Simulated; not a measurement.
**fluorite-structured PbS2**

The computed numbers are results of PBE, scalar-relativistic (no spin polarisation) in a plane-wave PAW code at 420 eV, Γ-centred 10×10×10 mesh, 0.05 eV Gaussian smearing. The datasets are the program's generated set soft_2.

```
CELL_PARAMETERS angstrom
0.00000 3.39102 3.39102
3.39102 0.00000 3.39102
3.39102 3.39102 0.00000
ATOMIC_POSITIONS crystal
Pb 0.00000 0.00000 0.00000
S 0.25000 0.25000 0.25000
S 0.75000 0.75000 0.75000
```

The cell came from substitution into a structure type; whether the compound takes it is for experiment to say.

Which orbitals carry the states at the Fermi level, and how many states are there?

Within 0.1 eV of it: S 3p 91 % (shares among the projected shells). The density of states at the Fermi level is about 4.9 states/eV per cell, averaged over 0.3 eV.

Density of states (tetrahedra, averaged over 0.3 eV; states/eV per cell of 3 atoms; energy in eV from the Fermi level; projections on Löwdin-orthogonalised atomic orbitals, summed over sites):

| E | total | S 3p | Pb 6p | Pb 6s | S 3s |
| --- | --- | --- | --- | --- | --- |
| -5.80 | 0.20 | 0.02 | 0.01 | 0.14 | 0.03 |
| -5.50 | 0.14 | 0.01 | 0.00 | 0.10 | 0.03 |
| -5.20 | 0.08 | 0.00 | 0.00 | 0.06 | 0.02 |
| -4.90 | 0.03 | 0.00 | 0.00 | 0.02 | 0.01 |
| -4.60 | 0.00 | 0.00 | 0.00 | 0.00 | 0.00 |
| -4.30 | 0.00 | 0.00 | 0.00 | 0.00 | 0.00 |
| -4.00 | 0.58 | 0.43 | 0.15 | 0.00 | 0.00 |
| -3.70 | 2.03 | 1.51 | 0.48 | 0.00 | 0.02 |
| -3.40 | 2.24 | 1.68 | 0.49 | 0.00 | 0.04 |
| -3.10 | 2.44 | 1.86 | 0.49 | 0.01 | 0.05 |
| -2.80 | 2.77 | 2.14 | 0.52 | 0.01 | 0.07 |
| -2.50 | 3.25 | 2.52 | 0.59 | 0.01 | 0.09 |
| -2.20 | 1.87 | 1.45 | 0.33 | 0.01 | 0.06 |
| -1.90 | 1.74 | 1.40 | 0.25 | 0.02 | 0.05 |
| -1.60 | 1.33 | 1.10 | 0.15 | 0.02 | 0.04 |
| -1.30 | 2.41 | 2.14 | 0.16 | 0.04 | 0.04 |
| -1.00 | 2.72 | 2.37 | 0.13 | 0.14 | 0.03 |
| -0.70 | 2.39 | 2.19 | 0.08 | 0.06 | 0.01 |
| -0.40 | 3.90 | 3.45 | 0.09 | 0.29 | 0.02 |
| -0.10 | 4.46 | 3.97 | 0.07 | 0.34 | 0.01 |
| 0.20 | 4.79 | 4.31 | 0.05 | 0.37 | 0.01 |
| 0.50 | 1.06 | 0.89 | 0.01 | 0.16 | 0.00 |
| 0.80 | 0.02 | 0.01 | 0.00 | 0.00 | 0.00 |
| 1.10 | 0.00 | 0.00 | 0.00 | 0.00 | 0.00 |
| 1.40 | 0.00 | 0.00 | 0.00 | 0.00 | 0.00 |
| 1.70 | 0.00 | 0.00 | 0.00 | 0.00 | 0.00 |
| 2.00 | 0.00 | 0.00 | 0.00 | 0.00 | 0.00 |
| 2.30 | 0.00 | 0.00 | 0.00 | 0.00 | 0.00 |
| 2.60 | 0.06 | 0.00 | 0.04 | 0.00 | 0.00 |
| 2.90 | 0.53 | 0.07 | 0.38 | 0.00 | 0.03 |
| 3.20 | 0.76 | 0.11 | 0.54 | 0.00 | 0.05 |
| 3.50 | 0.99 | 0.15 | 0.69 | 0.00 | 0.07 |
| 3.80 | 1.24 | 0.20 | 0.84 | 0.00 | 0.08 |
| 4.10 | 1.46 | 0.27 | 0.97 | 0.00 | 0.08 |
| 4.40 | 1.77 | 0.35 | 1.15 | 0.00 | 0.08 |
| 4.70 | 2.73 | 0.55 | 1.66 | 0.00 | 0.08 |
| 5.00 | 3.03 | 0.63 | 1.84 | 0.00 | 0.10 |

These numbers lack spin–orbit coupling. A displaced or strained copy of the relaxed cell lay 0.6 meV/atom lower, so on this mesh the structure isn't a minimum; in a metal a finer mesh can change so small a difference.

Cost: of two timed runs behind this (PBE single point; inputs of 3 atoms), the shorter took 2.4 s of wall time and the longer 10 s, on 2 threads of Intel Xeon Platinum 8488C (Sapphire Rapids). Launch command: `dft run input.yaml --threads 2 --pin off --max-ram 2662MiB --backend cpu --events-out ev --progress --plain --runs-dir out`. The hosts were shared, and the program was a development build.
